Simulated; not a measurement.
Below is a relaxed structure of Mn₃Cu. The cell was found from a structure generator's guess, not taken from experiment.

These are results of DFT PBE, scalar-relativistic, plane waves, PAW, not measurements. Cutoff 420 eV, Γ-centred mesh, Gaussian smearing, collinear spin.

```cif
data_structure
_symmetry_space_group_name_H-M 'P 1'
_symmetry_Int_Tables_number 1
_cell_length_a 3.6299
_cell_length_b 3.6299
_cell_length_c 3.6299
_cell_angle_alpha 90.000
_cell_angle_beta 90.000
_cell_angle_gamma 90.000
_cell_volume 47.83
loop_
_atom_site_label
_atom_site_type_symbol
_atom_site_fract_x
_atom_site_fract_y
_atom_site_fract_z
_atom_site_occupancy
Mn1 Mn 0.50000 0.00000 0.50000 1
Mn2 Mn 0.00000 0.50000 0.50000 1
Mn3 Mn 0.50000 0.50000 0.00000 1
Cu1 Cu 0.00000 0.00000 0.00000 1
```

The zero of energy is the elements' standard structures at the same level; no fitted shifts are applied.

Problem. Find its symmetry and describe it.

Solution. Pm-3m (No. 221), the Cu3Au (L1_2) type. Conventional cell: a = 3.630 Å. Around Mn lie 4 Cu at 2.57 Å and 8 Mn at 2.57 Å; around Cu lie 12 Mn at 2.57 Å.

Problem. How far does it lie from the elements in energy?

Solution. +0.15 eV/atom. A positive value: parting into the elements would lower its energy.

Problem. Is it a metal?

Solution. Yes, bands cross the Fermi level on the 14×14×14 mesh.

Problem. Which magnetic moments does it keep?

Solution. 0.42 μB per atom net, the space between the atoms included; by site: Mn 2.2 (×2), -2.8 μB.

The last run used collinear spin, a 14×14×14 mesh for its 4-atom cell and Gaussian smearing of 0.10 eV. The end has P4/mmm (No. 123) at a tolerance of 0.01 Å; the cell shown is made exact in the group found at 0.05 Å. Another magnetic order may lie lower. A structure relaxed within its symmetry needn't be a true minimum.

Wall time of the runs with 4 atoms in the input, where recorded: PBE single point, 19 s; PBE cell relaxation (2 runs), 4.4 to 21 min each. They ran on one thread of Intel Xeon Platinum 8488C (Sapphire Rapids). Launch command: `dft run input.yaml --threads 1 --pin off --max-ram 2560MiB --backend cpu --events-out ev --progress --plain --runs-dir out`. Each time covers all that its run computed. The hosts were shared, and the program was a development build.
